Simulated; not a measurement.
**HfSn3Se8 (P-3m1)**

Method: DFT PBE, scalar-relativistic, plane waves, PAW.

Cutoff 420 eV; k points 6×6×6 on the computed 12-atom cell (Γ-centred); Gaussian smearing, width 0.01 eV; no spin polarisation.

The structure is relaxed at this level of theory with its symmetry kept, and needn't be the ground state of this composition.

Space group P-3m1 (No. 164), trigonal, a = 7.713 Å, c = 6.987 Å. Hf is surrounded by 6 Se at 2.71 Å; Sn is surrounded by 6 Se at 2.73–2.76 Å; Se on a site of symmetry m is surrounded by 1 Hf at 2.71 Å and 2 Sn at 2.76 Å; Se on a site of symmetry 3m has 3 Sn at 2.73 Å.

| Item | Value |
| --- | --- |
| Volume per atom | 30.00 Å³ |
| Formation energy from the elements' standard states (uncorrected) | -0.549 eV/atom |
| Kohn–Sham band gap | 0.27 eV |
| Orbital (Löwdin) character of the top 1 eV of the valence band | Se 4p 94 % |
| Orbital (Löwdin) character of the lowest 1 eV of the conduction band | Se 4p 45 %, Sn 5s 27 %, Hf 5d 23 % |

Spin-orbit coupling is left out, which matters for the bands of heavy elements. The cell holds layers, chains or molecules and no dispersion correction was added, so their binding is poorly described.

The cell was found from a structure generator's guess, not taken from experiment. Kohn–Sham gaps at this level usually fall short of measured ones. Löwdin shares on free-atom orbitals overweight diffuse shells in the empty bands.

Wall times with 12 atoms in the input, where recorded: PBE cell relaxation, 60 s; PBE single point, 2.2 min. They ran on 4 threads of Arm Neoverse V1. Launch command: `dft run input.yaml --threads 4 --pin off --max-ram 8192MiB --backend cpu --events-out ev --progress --plain --runs-dir out`. Each time covers all that its run computed. The hosts were shared with other jobs. The program was a development build.
